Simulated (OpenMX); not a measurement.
CuO:

```
CELL_PARAMETERS angstrom
2.83633 0.00000 0.00000
-1.41816 2.45633 0.00000
0.00000 0.00000 2.76811
ATOMIC_POSITIONS crystal
Cu 0.00000 0.00000 0.00000
O 0.66667 0.33333 0.50000
```

Measurements of this composition are mostly on another form, of space group No. 15.

Base run:

- Program: OpenMX 3.8.5
- Functional: PBE
- Potentials or basis: OpenMX 2013 PBE set, Cu6.0H-s3p2d2, O6.0-s2p2d1, grid cutoff 500 Ry
- k mesh: 9 × 9 × 7
- Occupations: fermi-dirac, width 0.05 eV
- Spin: no spin polarisation

Its results: band gap on the k mesh none (metal or under the smearing width); pressure 2.6 GPa.

Task: The run is repeated on the same cell with these changes: dispersion from none to D4. What comes out?

Result: Band gap on the k mesh none (metal or under the smearing width); pressure -1.5 GPa.

Dispersion adds attraction, which lowers the pressure at fixed volume and, as a term added to the energy, leaves the levels alone.

Caveats: the real-space grid is too coarse here: the forces don't sum to zero and aren't listed, and the energy moves when atoms move against the grid; the basis of atomic orbitals isn't converged, which shifts pressures, moduli and gaps; an odd number of electrons without spin polarisation forces a metal; a magnetic or distorted state may lie lower; the run has no spin polarisation; semilocal functionals often make such compounds metallic where correlation or magnetic order opens a gap, which also shifts bond lengths; pairwise dispersion overbinds metals, which lowers pressure and volume (some runs).

Wall times with 2 atoms in the input: PBE single point, 2.5 min; PBE+D4 single point, 2.8 min. They ran on one thread of Intel Xeon at 2.6 GHz (Ice Lake). The times give a sense of scale, and aren't a controlled comparison. The hosts were shared with other jobs, which can slow a run.
